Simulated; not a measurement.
What a trial cell of GdScF3 relaxes into

Computed with an electronic-structure code, DFT PBE, scalar-relativistic, plane waves, PAW. Cutoff 420 eV, Gaussian smearing, Γ-centred meshes. Cell and atoms relax first on a coarse mesh, the cell is then made exact in the group found at 0.06 to 0.08 Å, and last on a converged mesh; the steps can't lower the symmetry of their start. Collinear spin, starting moments Gd 7.0 μB.

This trial cell of GdScF3 was written down by chemical analogy (Pmm2, No. 25). Its size is a guess.

```
CELL_PARAMETERS angstrom
3.79000 0.00000 0.00000
0.00000 3.79000 0.00000
0.00000 0.00000 5.36000
ATOMIC_POSITIONS crystal
Gd 0.00000 0.00000 0.00000
Sc 0.50000 0.50000 0.50000
F 0.00000 0.50000 0.75000
F 0.00000 0.50000 0.25000
F 0.50000 0.00000 0.25000
```

Energies over the elements count from the elements' standard structures at the same level (F₂ as a molecule), with no fitted energy shifts.

Problem. Which structure results?

Solution. The symmetry stays Pmm2 (No. 25). The volume per atom grows by 4.0 %, from 15.4 to 16.0 Å³. The shortest distance goes from 2.32 Å (Gd–F and Sc–F) to 2.10 Å (Sc–F). The end is written in a standard setting, so origin, axes and order of atoms can differ from the start's. Conventional cell: a = 3.721 Å, b = 3.854 Å, c = 5.586 Å. Around Gd lie 4 F at 2.37–2.50 Å, 2 F at 2.76 Å and 4 Sc at 3.67 Å; Sc is surrounded by 4 F at 2.10–2.17 Å, 2 F at 2.51 Å and 4 Gd at 3.67 Å; around F on its first site lie 2 Sc at 2.10 Å, 1 F at 2.46 Å and 2 Gd at 2.50 Å; around F on its second site lie 2 Gd at 2.37 Å, 1 F at 2.46 Å, 2 Sc at 2.51 Å and 4 F at 2.73 Å; around F on its third site lie 2 Sc at 2.17 Å, 4 F at 2.73 Å and 2 Gd at 2.76 Å.

```
CELL_PARAMETERS angstrom
3.72052 0.00000 0.00000
0.00000 3.85411 0.00000
0.00000 0.00000 5.58591
ATOMIC_POSITIONS crystal
Gd 0.00000 0.00000 0.02335
Sc 0.50000 0.50000 0.47252
F 0.50000 0.00000 0.32171
F 0.50000 0.00000 0.76160
F 0.00000 0.50000 0.67083
```

Problem. Give its energy and gap.

Solution. The energy over the elements is −2.99 eV/atom. The gap on the 8×8×6 mesh of the 5-atom cell is 0 eV (a metal) and the net moment per atom is 1.33 μB. The moment by site is Gd 6.6 μB.

Whether it is stable depends on the other phases of the system, which aren't compared here.

The last run used collinear spin and Gaussian smearing of 0.10 eV. In such compounds of Gd a zero gap at this level may well be an artefact, since no Hubbard U is applied. Another magnetic order may lie lower. A later test with randomly moved atoms ended 13 meV/atom lower on a coarse mesh, in Pm at a loose tolerance, which is no clear verdict on its stability. Site moments count only spheres around the atoms; the net moment includes the space between them.

Of two of the runs behind this (PBE cell relaxation; inputs of 5 atoms), the shorter took 2.1 min of wall time and the longer 6 min, on one thread of AMD EPYC 7R43 (Zen 3). Launch command: `dft run input.yaml --threads 1 --pin off --max-ram 2560MiB --backend cpu --events-out ev --progress --plain --runs-dir out`. The hosts were shared with other jobs. The program was a development build.
